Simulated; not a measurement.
# AcCl3 (ReO3 type): response to moved atoms and strain

How does AcCl3 (ReO3 type) push back when it is distorted? Each run changes the relaxed cell in one way. The cell was built by placing the elements on the sites of a structure type; the runs don't test whether it is the stable form.

Computed with an electronic-structure code (DFT PBE, scalar-relativistic, plane waves, PAW, unless a step's input says otherwise).

3 further runs of the same task are left out: 3 that didn't finish.

### 1 The structure to begin with

The structure is cubic, space group Pm-3m (No. 221). Conventional cell: a = 5.776 Å, b = 5.776 Å, c = 5.776 Å, α = 90.00°, β = 90.00°, γ = 90.00°. Around Ac (site symmetry m-3m) lie 6 Cl at 2.89 Å. Cl (site symmetry 4/mmm) is surrounded by 2 Ac at 2.89 Å.

Structure file:

```xyz
4
Lattice="5.7756 0.0000 0.0000 0.0000 5.7756 0.0000 0.0000 0.0000 5.7756" Properties=species:S:1:pos:R:3 pbc="T T T"
Ac    0.0000    0.0000    0.0000
Cl    2.8878    0.0000    0.0000
Cl    0.0000    0.0000    2.8878
Cl    0.0000    2.8878    0.0000
```

This cell comes from an earlier session at PBE: 48.165 Å³/atom at 0.00 GPa, on a 4×4×4 mesh.

The changes: atom 1 (Ac) moved 0.05 Å along z; atom 3 (Cl) moved 0.08 Å along y; strain e6 = +0.02, atoms carried along; strain e6 = -0.02, atoms carried along; all atoms moved at random (σ = 0.06 Å), cell strained at random (1 %); all atoms moved at random (σ = 0.15 Å), cell strained at random (1 %).

### 2 Atom 1 (Ac) moved 0.05 Å along z

input.yaml

```yaml
crystal:
  lattice:
    - [5.7756160441, 0.0, 0.0]
    - [0.0, 5.7756160441, 0.0]
    - [0.0, 0.0, 5.7756160441]
  atoms:
    - { symbol: Ac, position: [0.0, 0.0, 0.0086570852] }
    - { symbol: Cl, position: [0.5, 0.0, 0.0] }
    - { symbol: Cl, position: [0.0, 0.0, 0.5] }
    - { symbol: Cl, position: [0.0, 0.5, 0.0] }
basis:
  ecutwfc: 600
  ecutrho_ratio: 5
kpoints:
  mp_grid: { grid: [4, 4, 4] }
hamiltonian:
  xc: pbe
scf:
  occupations: { method: gaussian, width: 0.05 }
output:
  forces: true
  stress: true
  eigenvalues: true
  write_density: true
  write_potential: true
  elf: true
  volumetric_format: npy
```

Command:

```sh
$ dft run input.yaml --threads 2 --pin off --max-ram 3072MiB --backend cpu --events-out ev --progress --plain --runs-dir out
```

The log of the run, cut to the lines that bear on the results:

```text
Warning: RAYON_NUM_THREADS=2 ignored (pool sized by the plan → 2); use --threads N
[...]
Pseudopotentials: kind: paw
Pseudopotential: Ac, paw, valence charge 21, recommended cutoff 590 eV (normal), Ac.paw
Pseudopotential: Cl, paw, valence charge 7, recommended cutoff 420 eV (normal), Cl.paw
Functional definition: PBE
[...]
Crystal: 4 atoms, lattice volume = 192.662 Å³
Basis set: ecut = 600 eV, 6451 PW (Γ), exchange–correlation on 108×108×108 points (8 copies of the dense FFT grid, shifted against one another)
Bands: 26, of which v1, the nominal top of the filled ones, is band 21 counted from 1 (20 counted from 0)
Symmetry: 8 space group operations
Space group: P4mm (ITA 99), of the structure as read, at distance tolerance 5.8e-5 Å
k-points: 18 of 64 (time reversal used)
[...]
SCF iter   1: F=—  HF=-19285.747750 eV  |F-HF|=—  |Δ(HF+E_count)|=         —  Δρ=4.70e-2  dr2=1.01e1  ethr=3.10e-3  ⟨swp⟩=14.8  Hψ=3473  notcnv=0
[...]
SCF iter   9: F=-19282.630177 eV  HF=-19282.630177 eV  |F-HF|=3.99e-8  |Δ(HF+E_count)|=   3.68e-7  Δρ=2.06e-6  dr2=9.94e-9  ethr=2.38e-10  ⟨swp⟩=22.3  Hψ=4994  notcnv=0
[...]
WARN: The output density's exchange-correlation potential varies sharply where the density is thin. Do not read a vacuum level from v_tot or v_xc, or from such a field of the output density. On a cell that repeats whose density bears no net charge and no dipole along the vacuum's axis use [...]
SCF converged after 9 iterations
Free energy (F): -19282.630177 eV
[...]
E sigma→0 (E₀):  -19282.630177 eV
Fermi energy:    2.088935 eV
[...]
--- Forces (eV/Å), atoms counted from 1 ---
  atom   1  Ac    -0.00000000     0.00000000    -0.20140244
  atom   2  Cl     0.00000000     0.00000000    -0.00077280
  atom   3  Cl     0.00000000     0.00000000     0.20308273
  atom   4  Cl     0.00000000     0.00000000    -0.00077280
[...]
--- Stress (GPa, compression-positive) ---
       -0.007127       0.000000      -0.000000
        0.000000      -0.007127       0.000000
       -0.000000       0.000000       0.083400
  P = ⅓ Tr σ = 0.0230 GPa (0.230 kbar)
--- Band table (eV; the first three rows and the last of 18) ---
  k-point 0: bands = ["-72.3942", "-72.3942", "-72.3942", "-72.3862", "-72.3861", "-33.1785", "-13.1896", "-13.0642", "-13.0642", "-13.0503", "-12.9750", "-12.8731", "-1.1132", "-1.1126", "-1.1126", "-0.9255", "-0.9255", "-0.9240", "-0.8427", "-0.8427", "-0.8384", "4.6175", "4.6223", [...]
[...]
```

Run time: 11 s. Hardware: 2 threads of Arm Neoverse V1, shared host; peak memory 0.75 GiB.

In short: volume 48.165 Å³/atom, pressure 0.02 GPa, mesh gap 5.06 eV.

Forces on the atoms, as numbers:

```
atom  x (eV/Å)  y (eV/Å)  z (eV/Å)
 Ac1     0.000     0.000    -0.201
 Cl3     0.000     0.000     0.203
```

Density in a lattice plane of the grid's cell (edges 5.78 and 5.78 Å, at 0.000 of the third edge), which holds Ac and Cl.

Ten even steps from '0' (-0.23 e/Å³) to '9' (39.34 e/Å³):
```
221000000000000000000012
000000000000000000000000
000000000000000000000000
000000000000000000000000
000000000000000000000000
000000000000000000000000
000000000000000000000000
000000000000000000000000
000000000000000000000000
000000000000000000000000
000000000000000000000000
000000000000000000000000
000000000000000000000000
000000000000000000000000
000000000000000000000000
000000000000000000000000
000000000000000000000000
210000000000000000000001
321000000000000000000012
922000000000000000000022
```
Columns run along the first of these edges and rows up along the second, over one cell in 24 and 20 even steps from the bottom left corner. Atoms in the plane (fractional): Ac at (0.00, 0.01), Cl at (0.50, 0.00), Cl at (0.00, 0.50).

ELF in the same plane.

Ten even steps from '0' (0.00) to '9' (0.87):
```
014774258997679985247741
567862148999999984126876
777641137999999973114677
443210014789998741001234
221100001456765410000112
666531000023332000013566
999875200000000000257899
999997520000000002579999
579998631000000013689997
258998741000000014789985
579998631000000013689997
999997520000000002579999
999875200000000000257899
655431000023332000013455
222100001456765410000122
554310014789998741001345
777751137999999973115777
346873148999999984137864
003774258997679985247730
002674259984248995247620
```
Columns run along the first of these edges and rows up along the second, over one cell in 24 and 20 even steps from the bottom left corner. Atoms in the plane (fractional): Ac at (0.00, 0.01), Cl at (0.50, 0.00), Cl at (0.00, 0.50).

Both are smooth fields of the valence electrons: close to the nuclei they are not physical.

Maxima of ELF outside the ion cores: 0.88 in the shell around Cl, 0.8 Å from Cl.

### 3 Atom 3 (Cl) moved 0.08 Å along y

input.yaml

```yaml
crystal:
  lattice:
    - [5.7756160441, 0.0, 0.0]
    - [0.0, 5.7756160441, 0.0]
    - [0.0, 0.0, 5.7756160441]
  atoms:
    - { symbol: Ac, position: [0.0, 0.0, 0.0] }
    - { symbol: Cl, position: [0.5, 0.0, 0.0] }
    - { symbol: Cl, position: [0.0, 0.0138513363, 0.5] }
    - { symbol: Cl, position: [0.0, 0.5, 0.0] }
basis:
  ecutwfc: 600
  ecutrho_ratio: 5
kpoints:
  mp_grid: { grid: [4, 4, 4] }
hamiltonian:
  xc: pbe
scf:
  occupations: { method: gaussian, width: 0.05 }
output:
  forces: true
  stress: true
  eigenvalues: true
```

Command:

```sh
$ dft run input.yaml --threads 2 --pin off --max-ram 3072MiB --backend cpu --events-out ev --progress --plain --runs-dir out
```

The log of the run, cut to the lines that bear on the results:

```text
Warning: RAYON_NUM_THREADS=2 ignored (pool sized by the plan → 2); use --threads N
[...]
[... 4 set-up lines as earlier in the session ...]
[...]
Crystal: 4 atoms, lattice volume = 192.662 Å³
Basis set: ecut = 600 eV, 6451 PW (Γ), exchange–correlation on 108×108×108 points (8 copies of the dense FFT grid, shifted against one another)
Bands: 26, of which v1, the nominal top of the filled ones, is band 21 counted from 1 (20 counted from 0)
Symmetry: 4 space group operations
Space group: Pmm2 (ITA 25), of the structure as read, at distance tolerance 5.8e-5 Å
k-points: 27 of 64 (time reversal used)
[...]
SCF iter   1: F=—  HF=-19285.739672 eV  |F-HF|=—  |Δ(HF+E_count)|=         —  Δρ=4.69e-2  dr2=1.00e1  ethr=3.10e-3  ⟨swp⟩=16.6  Hψ=5551  notcnv=0
[...]
SCF iter   9: F=-19282.634392 eV  HF=-19282.634392 eV  |F-HF|=2.55e-8  |Δ(HF+E_count)|=   2.52e-7  Δρ=1.82e-6  dr2=7.67e-9  ethr=2.38e-10  ⟨swp⟩=18.2  Hψ=5068  notcnv=0
[...]
SCF converged after 9 iterations
Free energy (F): -19282.634392 eV
[...]
E sigma→0 (E₀):  -19282.634392 eV
Fermi energy:    2.087690 eV
[...]
--- Forces (eV/Å), atoms counted from 1 ---
  atom   1  Ac     0.00000000    -0.00106143     0.00000000
  atom   2  Cl     0.00000000    -0.00603323     0.00000000
  atom   3  Cl     0.00000000    -0.01989803     0.00000000
  atom   4  Cl     0.00000000     0.02698096     0.00000000
[...]
--- Stress (GPa, compression-positive) ---
       -0.000856       0.000000       0.000000
        0.000000      -0.000978       0.000000
        0.000000       0.000000      -0.026028
  P = ⅓ Tr σ = -0.0093 GPa (-0.093 kbar)
--- Band table (eV; the first three rows and the last of 27) ---
[... band rows left out ...]
[...]
```

Run time: 13 s. Hardware: 2 threads of Arm Neoverse V1, shared host; peak memory 0.78 GiB.

In short: volume 48.165 Å³/atom, pressure -0.01 GPa, gap on the mesh 5.05 eV.

Forces on the atoms, as numbers:

```
atom  x (eV/Å)  y (eV/Å)  z (eV/Å)
 Ac1     0.000    -0.001     0.000
 Cl2     0.000    -0.006     0.000
 Cl3     0.000    -0.020     0.000
 Cl4     0.000     0.027     0.000
```

### 4 Strain e6 = +0.02, atoms carried along

Edit input.yaml of step 3 so:

```diff
@@ -2,4 +2,4 @@
   lattice:
-    - [5.7756160441, 0.0, 0.0]
-    - [0.0, 5.7756160441, 0.0]
+    - [5.7756160441, 0.0577561604, 0.0]
+    - [0.0577561604, 5.7756160441, 0.0]
     - [0.0, 0.0, 5.7756160441]
@@ -8,3 +8,3 @@
     - { symbol: Cl, position: [0.5, 0.0, 0.0] }
-    - { symbol: Cl, position: [0.0, 0.0138513363, 0.5] }
+    - { symbol: Cl, position: [0.0, 0.0, 0.5] }
     - { symbol: Cl, position: [0.0, 0.5, 0.0] }
```

Command:

```sh
$ dft run input.yaml --threads 2 --pin off --max-ram 3072MiB --backend cpu --events-out ev --progress --plain --runs-dir out
```

The log of the run, cut to the lines that bear on the results:

```text
Warning: RAYON_NUM_THREADS=2 ignored (pool sized by the plan → 2); use --threads N
[...]
[... 4 set-up lines as earlier in the session ...]
[...]
Crystal: 4 atoms, lattice volume = 192.642 Å³
Basis set: ecut = 600 eV, 6451 PW (Γ), exchange–correlation on 108×108×108 points (8 copies of the dense FFT grid, shifted against one another)
Bands: 26, of which v1, the nominal top of the filled ones, is band 21 counted from 1 (20 counted from 0)
[... 1 set-up line as earlier in the session ...]
Space group: Cmmm (ITA 65), of the structure as read, at distance tolerance 5.8e-5 Å
k-points: 21 of 64
[...]
SCF iter   1: F=—  HF=-19285.739355 eV  |F-HF|=—  |Δ(HF+E_count)|=         —  Δρ=4.69e-2  dr2=1.00e1  ethr=3.10e-3  ⟨swp⟩=14.5  Hψ=3955  notcnv=0
[...]
SCF iter   9: F=-19282.634466 eV  HF=-19282.634466 eV  |F-HF|=3.57e-8  |Δ(HF+E_count)|=   7.73e-7  Δρ=1.98e-6  dr2=7.79e-9  ethr=2.38e-10  ⟨swp⟩=18.5  Hψ=4263  notcnv=0
[...]
SCF converged after 9 iterations
Free energy (F): -19282.634466 eV
[...]
E sigma→0 (E₀):  -19282.634466 eV
Fermi energy:    2.086664 eV
[...]
--- Forces (eV/Å), atoms counted from 1 ---
  atom   1  Ac    -0.00000000    -0.00000000     0.00000000
  atom   2  Cl     0.00000000     0.00000000     0.00000000
  atom   3  Cl    -0.00000000    -0.00000000     0.00000000
  atom   4  Cl     0.00000000     0.00000000     0.00000000
[...]
--- Stress (GPa, compression-positive) ---
       -0.002652      -0.059393       0.000000
       -0.059393      -0.002652       0.000000
        0.000000       0.000000      -0.000088
  P = ⅓ Tr σ = -0.0018 GPa (-0.018 kbar)
--- Band table (eV; the first three rows and the last of 21) ---
[... band rows left out ...]
[...]
```

Wall time 7.4 s (2 threads of Arm Neoverse V1, shared host); peak memory 0.83 GiB.

Read off: volume 48.161 Å³/atom, pressure 0.00 GPa, mesh gap 5.05 eV.

### 5 Strain e6 = -0.02, atoms carried along

Edit input.yaml of step 4 so:

```diff
@@ -2,4 +2,4 @@
   lattice:
-    - [5.7756160441, 0.0577561604, 0.0]
-    - [0.0577561604, 5.7756160441, 0.0]
+    - [5.7756160441, -0.0577561604, 0.0]
+    - [-0.0577561604, 5.7756160441, 0.0]
     - [0.0, 0.0, 5.7756160441]
```

Command:

```sh
$ dft run input.yaml --threads 2 --pin off --max-ram 3072MiB --backend cpu --events-out ev --progress --plain --runs-dir out
```

The log of the run, cut to the lines that bear on the results:

```text
Warning: RAYON_NUM_THREADS=2 ignored (pool sized by the plan → 2); use --threads N
[...]
[... 4 set-up lines as earlier in the session ...]
[...]
Crystal: 4 atoms, lattice volume = 192.642 Å³
Basis set: ecut = 600 eV, 6451 PW (Γ), exchange–correlation on 108×108×108 points (8 copies of the dense FFT grid, shifted against one another)
Bands: 26, of which v1, the nominal top of the filled ones, is band 21 counted from 1 (20 counted from 0)
[... 2 set-up lines as earlier in the session ...]
k-points: 21 of 64
[...]
SCF iter   1: F=—  HF=-19285.739067 eV  |F-HF|=—  |Δ(HF+E_count)|=         —  Δρ=4.69e-2  dr2=1.00e1  ethr=3.10e-3  ⟨swp⟩=14.4  Hψ=3931  notcnv=0
[...]
SCF iter   8: F=-19282.634466 eV  HF=-19282.634466 eV  |F-HF|=2.07e-7  |Δ(HF+E_count)|=   7.90e-6  Δρ=4.19e-6  dr2=6.23e-8  ethr=2.38e-10  ⟨swp⟩=16.9  Hψ=4518  notcnv=0
[...]
SCF converged after 8 iterations
Free energy (F): -19282.634466 eV
[...]
E sigma→0 (E₀):  -19282.634466 eV
Fermi energy:    2.086634 eV
[...]
--- Forces (eV/Å), atoms counted from 1 ---
  atom   1  Ac    -0.00000000    -0.00000000     0.00000000
  atom   2  Cl     0.00000000     0.00000000     0.00000000
  atom   3  Cl    -0.00000000    -0.00000000     0.00000000
  atom   4  Cl     0.00000000     0.00000000     0.00000000
[...]
--- Stress (GPa, compression-positive) ---
       -0.002873       0.059398       0.000000
        0.059398      -0.002873       0.000000
        0.000000       0.000000      -0.000261
  P = ⅓ Tr σ = -0.0020 GPa (-0.020 kbar)
--- Band table (eV; the first three rows and the last of 21) ---
[... band rows left out ...]
[...]
```

It took 7.3 s on 2 threads of Arm Neoverse V1, shared host; peak memory 0.83 GiB.

This gives: volume 48.161 Å³/atom, pressure 0.00 GPa, mesh gap 5.05 eV.

### 6 All atoms moved at random (σ = 0.06 Å), cell strained at random (1 %)

input.yaml

```yaml
crystal:
  lattice:
    - [5.7714976368, -0.0274983476, 0.0089774606]
    - [-0.0274983476, 5.7716516429, 0.0207024357]
    - [0.0089774606, 0.0207024357, 5.7695627909]
  atoms:
    - { symbol: Ac, position: [0.0152781831, 0.0048221988, -0.0071733622] }
    - { symbol: Cl, position: [0.480310685, 0.0013376507, 0.0126887889] }
    - { symbol: Cl, position: [0.0063281585, -0.007191297, 0.4860194595] }
    - { symbol: Cl, position: [-0.0019170265, 0.5010314476, 0.0084651138] }
basis:
  ecutwfc: 600
  ecutrho_ratio: 5
kpoints:
  mp_grid: { grid: [4, 4, 4] }
hamiltonian:
  xc: pbe
scf:
  occupations: { method: gaussian, width: 0.05 }
output:
  forces: true
  stress: true
  eigenvalues: true
```

Command:

```sh
$ dft run input.yaml --threads 2 --pin off --max-ram 3072MiB --backend cpu --events-out ev --progress --plain --runs-dir out
```

The log of the run, cut to the lines that bear on the results:

```text
Warning: RAYON_NUM_THREADS=2 ignored (pool sized by the plan → 2); use --threads N
[...]
[... 4 set-up lines as earlier in the session ...]
[...]
Crystal: 4 atoms, lattice volume = 192.183 Å³
Basis set: ecut = 600 eV, 6427 PW (Γ), exchange–correlation on 108×108×108 points (8 copies of the dense FFT grid, shifted against one another)
Bands: 26, of which v1, the nominal top of the filled ones, is band 21 counted from 1 (20 counted from 0)
Symmetry: 1 space group operations
Space group: P1 (ITA 1), of the structure as read, at distance tolerance 5.8e-5 Å
k-points: 36 of 64 (time reversal used)
[...]
SCF iter   1: F=—  HF=-19285.835845 eV  |F-HF|=—  |Δ(HF+E_count)|=         —  Δρ=4.85e-2  dr2=1.09e1  ethr=3.10e-3  ⟨swp⟩=14.2  Hψ=7290  notcnv=0
[...]
SCF iter   9: F=-19282.528643 eV  HF=-19282.528643 eV  |F-HF|=6.38e-8  |Δ(HF+E_count)|=   2.04e-6  Δρ=2.27e-6  dr2=1.16e-8  ethr=2.38e-10  ⟨swp⟩=18.5  Hψ=7099  notcnv=0
[...]
SCF converged after 9 iterations
Free energy (F): -19282.528643 eV
[...]
E sigma→0 (E₀):  -19282.528643 eV
Fermi energy:    2.147171 eV
[...]
--- Forces (eV/Å), atoms counted from 1 ---
  atom   1  Ac    -0.97587708    -0.07412905    -0.19453298
  atom   2  Cl     1.06232600    -0.00314861    -0.02379858
  atom   3  Cl    -0.04886877     0.00967236     0.26136890
  atom   4  Cl    -0.03744757     0.06761003    -0.04302463
[...]
--- Stress (GPa, compression-positive) ---
        1.369424       0.003274       0.043831
        0.003274       0.057550      -0.021161
        0.043831      -0.021161       0.159534
  P = ⅓ Tr σ = 0.5288 GPa (5.288 kbar)
--- Band table (eV; the first three rows and the last of 36) ---
[... band rows left out ...]
[...]
```

Wall time 17 s (2 threads of Arm Neoverse V1, shared host); peak memory 0.83 GiB.

In short: volume 48.046 Å³/atom, pressure 0.53 GPa, gap on the mesh 5.09 eV.

Forces on the atoms, as numbers:

```
atom  x (eV/Å)  y (eV/Å)  z (eV/Å)
 Ac1    -0.976    -0.074    -0.195
 Cl2     1.062    -0.003    -0.024
 Cl3    -0.049     0.010     0.261
 Cl4    -0.037     0.068    -0.043
```

### 7 All atoms moved at random (σ = 0.15 Å), cell strained at random (1 %)

input.yaml

```yaml
crystal:
  lattice:
    - [5.8187270177, 0.0091272439, 0.0700534926]
    - [0.0091272439, 5.7459952524, -0.0148813712]
    - [0.0700534926, -0.0148813712, 5.7417654752]
  atoms:
    - { symbol: Ac, position: [0.0290541425, -0.0088606085, 0.0288140028] }
    - { symbol: Cl, position: [0.5091497752, 0.0198467069, -0.032274273] }
    - { symbol: Cl, position: [0.0003935133, -0.0053039356, 0.5089600571] }
    - { symbol: Cl, position: [-0.038597431, 0.4943178373, -0.0054997869] }
basis:
  ecutwfc: 600
  ecutrho_ratio: 5
kpoints:
  mp_grid: { grid: [4, 4, 4] }
hamiltonian:
  xc: pbe
scf:
  occupations: { method: gaussian, width: 0.05 }
output:
  forces: true
  stress: true
  eigenvalues: true
```

Command:

```sh
$ dft run input.yaml --threads 2 --pin off --max-ram 3072MiB --backend cpu --events-out ev --progress --plain --runs-dir out
```

The log of the run, cut to the lines that bear on the results:

```text
Warning: RAYON_NUM_THREADS=2 ignored (pool sized by the plan → 2); use --threads N
[...]
[... 4 set-up lines as earlier in the session ...]
[...]
Crystal: 4 atoms, lattice volume = 191.942 Å³
Basis set: ecut = 600 eV, 6421 PW (Γ), exchange–correlation on 108×108×108 points (8 copies of the dense FFT grid, shifted against one another)
Bands: 26, of which v1, the nominal top of the filled ones, is band 21 counted from 1 (20 counted from 0)
[... 2 set-up lines as earlier in the session ...]
k-points: 36 of 64 (time reversal used)
[...]
SCF iter   1: F=—  HF=-19285.811776 eV  |F-HF|=—  |Δ(HF+E_count)|=         —  Δρ=4.87e-2  dr2=1.11e1  ethr=3.10e-3  ⟨swp⟩=13.8  Hψ=7080  notcnv=0
[...]
SCF iter   9: F=-19282.544828 eV  HF=-19282.544828 eV  |F-HF|=5.42e-8  |Δ(HF+E_count)|=   1.66e-6  Δρ=2.27e-6  dr2=1.43e-8  ethr=2.38e-10  ⟨swp⟩=13.1  Hψ=6388  notcnv=0
[...]
SCF converged after 9 iterations
Free energy (F): -19282.544828 eV
[...]
E sigma→0 (E₀):  -19282.544828 eV
Fermi energy:    2.197788 eV
[...]
--- Forces (eV/Å), atoms counted from 1 ---
  atom   1  Ac    -0.38267634     0.07799782    -0.59790605
  atom   2  Cl     0.25267140    -0.05564744     0.09909524
  atom   3  Cl     0.02755167    -0.01043712     0.44367219
  atom   4  Cl     0.10249921    -0.01191454     0.05522134
[...]
--- Stress (GPa, compression-positive) ---
       -0.585881       0.077477      -0.210422
        0.077477      -0.390946       0.045593
       -0.210422       0.045593       0.759165
  P = ⅓ Tr σ = -0.0726 GPa (-0.726 kbar)
--- Band table (eV; the first three rows and the last of 36) ---
[... band rows left out ...]
[...]
```

Wall time 18 s (2 threads of Arm Neoverse V1, shared host); peak memory 0.82 GiB.

In short: volume 47.986 Å³/atom, pressure -0.07 GPa, gap on the mesh 5.05 eV.

Forces on the atoms, as numbers:

```
atom  x (eV/Å)  y (eV/Å)  z (eV/Å)
 Ac1    -0.383     0.078    -0.598
 Cl2     0.253    -0.056     0.099
 Cl3     0.028    -0.010     0.444
 Cl4     0.102    -0.012     0.055
```

### 8 The distortions side by side

| change | change of free energy (meV/atom) | largest force (eV/Å) | largest change of stress (GPa) |
| --- | --- | --- | --- |
| atom 1 (Ac) moved 0.05 Å along z | 1.25 | 0.203 | 0.08 |
| atom 3 (Cl) moved 0.08 Å along y | 0.20 | 0.027 | 0.03 |
| strain e6 = +0.02, atoms carried along | 0.18 | 0.000 | 0.06 |
| strain e6 = -0.02, atoms carried along | 0.18 | 0.000 | 0.06 |
| all atoms moved at random (σ = 0.06 Å), cell strained at random (1 %) | 26.63 | 1.063 | 1.37 |
| all atoms moved at random (σ = 0.15 Å), cell strained at random (1 %) | 22.59 | 0.714 | 0.76 |

Moving atom 1 by 0.05 Å meets a restoring force of 0.201 eV/Å along the move, a force constant of about 4.0 eV/Å². Moving atom 3 by 0.08 Å meets a restoring force of 0.020 eV/Å along the move, a force constant of about 0.2 eV/Å². The strain e6 = +0.02 changes that stress component by -0.06 GPa (compression positive), a ratio of 3 GPa; that is a secant over a finite strain with the atoms carried along, not the elastic constant. The strain e6 = -0.02 changes that stress component by +0.06 GPa (compression positive), a ratio of 3 GPa; that is a secant over a finite strain with the atoms carried along, not the elastic constant. No change lowers the energy by more than 0.5 meV/atom; other distortions weren't tried. Spin–orbit coupling is left out, though the cell holds Ac; in elements this heavy it can shift levels and gaps by tenths of an eV.
